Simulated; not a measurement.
All numbers below come from DFT PBE, scalar-relativistic, plane waves, PAW. All cells share a 420 eV cutoff and Γ-centred k meshes spaced at most about 0.3 Å⁻¹ (about 0.25 or finer for metals, 2π included). No spin polarisation.

Each guess is relaxed in cell and atoms at zero pressure, on a coarse mesh first where it starts far from rest and then on a converged one. The steps can't lower the symmetry of the start, but it can rise. Energies are static (0 K, no zero-point motion).

Two unrelaxed guesses for SiGe3Ru2:

A.

```yaml
crystal:
  lattice:
    - [3.54096, 0.00000, 0.00000]
    - [0.00000, 3.54096, 0.00000]
    - [0.00000, 0.00000, 7.80080]
  atoms:
    - { symbol: Si, position: [0.00000, 0.00000, 0.00000] }
    - { symbol: Ge, position: [0.50000, 0.50000, 0.00000] }
    - { symbol: Ge, position: [0.00000, 0.50000, 0.37863] }
    - { symbol: Ge, position: [0.50000, 0.00000, 0.62137] }
    - { symbol: Ru, position: [0.00000, 0.50000, 0.73761] }
    - { symbol: Ru, position: [0.50000, 0.00000, 0.26239] }
```

B.

```yaml
crystal:
  lattice:
    - [5.87313, 0.00000, 0.00000]
    - [-2.93657, 5.08628, 0.00000]
    - [0.00000, 0.00000, 3.24625]
  atoms:
    - { symbol: Si, position: [0.00000, 0.00000, 0.00000] }
    - { symbol: Ge, position: [0.50000, 0.00000, 0.50000] }
    - { symbol: Ge, position: [0.50000, 0.50000, 0.50000] }
    - { symbol: Ge, position: [0.00000, 0.50000, 0.50000] }
    - { symbol: Ru, position: [0.33333, 0.66667, 0.00000] }
    - { symbol: Ru, position: [0.66667, 0.33333, 0.00000] }
```

**Question.** Do they relax into the same structure? If not, which is lower?

**Answer.** No. A ends lower, by 0.51 eV/atom. A: P-4m2 at 16.3 Å³/atom → P-4m2 at 15.6 Å³/atom; B: P6/mmm at 16.2 Å³/atom → P6/mmm at 17.1 Å³/atom. The shortest distance is 2.47 Å (Ge–Ru and Si–Ru) in the end of A and 2.53 Å (Ge–Ru) in the end of B. End of A. Conventional cell: a = 3.611 Å, c = 7.176 Å. Around Si lie 4 Ru at 2.47 Å, 4 Ge at 2.55 Å and 4 Ge at 3.31 Å; around Ge on a site of symmetry -4m2 lie 4 Ru at 2.47 Å, 4 Si at 2.55 Å and 4 Ge at 3.31 Å; around Ru lie 2 Ge at 2.47 Å, 2 Si at 2.47 Å and 5 Ge at 2.73–2.78 Å; 1 more site not described. End of B. Conventional cell: a = 5.479 Å, c = 3.952 Å. Si has 6 Ru at 3.16 Å and 12 Ge at 3.38 Å; around Ge lie 4 Ru at 2.53 Å, 4 Ge at 2.74 Å and 4 Si at 3.38 Å; around Ru lie 6 Ge at 2.53 Å, 3 Si at 3.16 Å and 3 Ru at 3.16 Å.

Ends held by symmetry can be saddle points.
